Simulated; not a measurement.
ZrS₂: rattling a relaxed structure

The structure comes from a generated guess, relaxed at this level; another structure or a mixture of phases may lie lower.

Level of theory: DFT PBE, scalar-relativistic, plane waves, PAW. Cutoff 420 eV; k points 12×12×1 on the computed 3-atom cell (Γ-centred); Gaussian smearing, width 0.02 eV; no spin polarisation.

The cell below (3 atoms, layer group p-3m1 (No. 72)) is relaxed within its symmetry. The sheet is periodic along a and b; c holds vacuum.

```
Zr S
1.0
     3.68523    0.00000    0.00000
    -1.84261    3.19150    0.00000
     0.00000    0.00000   29.35343
Zr S
1 2
Direct
  0.00000 0.00000 0.28957
  0.66667 0.33333 0.33891
  0.33333 0.66667 0.24024
```

For the test a repeat of it with 6 atoms (edges 7.37, 3.69 Å) was strained at random (σ = 1.5 % a component), the atoms were moved at random (σ = 0.15 Å), and all was relaxed again on a coarse 4×4×1 mesh (in the run’s order of axes) with 0.10 eV smearing, with no symmetry imposed.

Q: Is the structure stable against such a distortion?

A: It returns, within 1 meV/atom of the unmoved cell on that mesh and with the same symmetry when read at 0.1 Å (C2/m at 0.01 Å, so small strains and shifts remain). No instability shows in this cell; modes of other wave vectors, which need another repeat, aren't tested.

Wall time of the runs, where recorded: PBE single point (6 atoms), 28 s; PBE cell relaxation (2 runs, 3 to 6 atoms), 90 s to 4.7 min each. They ran on one thread of Arm Neoverse N1. The times give a sense of scale, and aren't a controlled comparison. The hosts were shared, and the program was a development build.
